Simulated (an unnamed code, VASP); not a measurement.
# HfSi: VASP beside the unnamed code

Contents of INCAR:

```
SYSTEM = HfSi
  PREC = Accurate
  ENCUT = 520
  EDIFF = 1E-8
  ISMEAR = -1
  SIGMA = 0.05
  LREAL = .FALSE.
  LASPH = .TRUE.
  NELM = 100
  ALGO = Normal
  ISIF = 2
  LWAVE = .FALSE.
  LCHARG = .FALSE.
  GGA = PE
  LEFG = .TRUE.
  NBANDS = 14
```

KPOINTS

```
regular mesh
0
G
  12 12 12
  0 0 0
```

File POSCAR:

```
HfSi
1.0
    0.0000000000      3.0687582266      3.0687582266
    3.0687582266      0.0000000000      3.0687582266
    3.0687582266      3.0687582266      0.0000000000
Hf Si
1 1
Direct
    0.0000000000      0.0000000000      0.0000000000
    0.2500000000      0.2500000000      0.2500000000
```

Input for the unnamed code:

```yaml
crystal:
  lattice:
    - [0.0, 3.0687582266, 3.0687582266]
    - [3.0687582266, 0.0, 3.0687582266]
    - [3.0687582266, 3.0687582266, 0.0]
  atoms:
    - { symbol: Hf, position: [0.0, 0.0, 0.0] }
    - { symbol: Si, position: [0.25, 0.25, 0.25] }
kpoints:
  mp_grid: { grid: [12, 12, 12] }
scf:
  occupations: { method: fermi_dirac, width: 0.05 }
hamiltonian:
  xc: pbe
  pseudopotentials: { kind: paw }
output:
  forces: true
  stress: true
  eigenvalues: true
  efg: { contact_densities: true }
```

Change from the starting cell: volume scaled by 1.04, PAW files.

Alike in both runs: task electric field gradients; functional PBE; k mesh 12 × 12 × 12; occupations fermi-dirac, width 0.05 eV; no spin polarisation.

```csv
,VASP,unnamed code
version,VASP 6.6.1,unnamed code
potentials or method,"VASP PAW PBE potentials, release 64 (Hf_pv, Si)","PAW with the unnamed code's default frozen-core files, scalar-relativistic"
plane-wave cutoff (eV),520,420
valence electrons in the cell,14,30
```

|  | VASP | unnamed code | unnamed code less VASP |
| --- | --- | --- | --- |
| pressure (GPa) | -2.5 | -2.4 | +0.14 |
| Vzz of the field gradient on the site that differs most (V/Å²) | 0.0 | 0.0 | 0.00 |

The two sets of potentials don't hold the same shells in valence. The unnamed code warned: «gradients_without_spin_orbit».

Caveats: spin-orbit coupling is left out, which moves the levels of the heavy elements. A k mesh can miss the band edges.
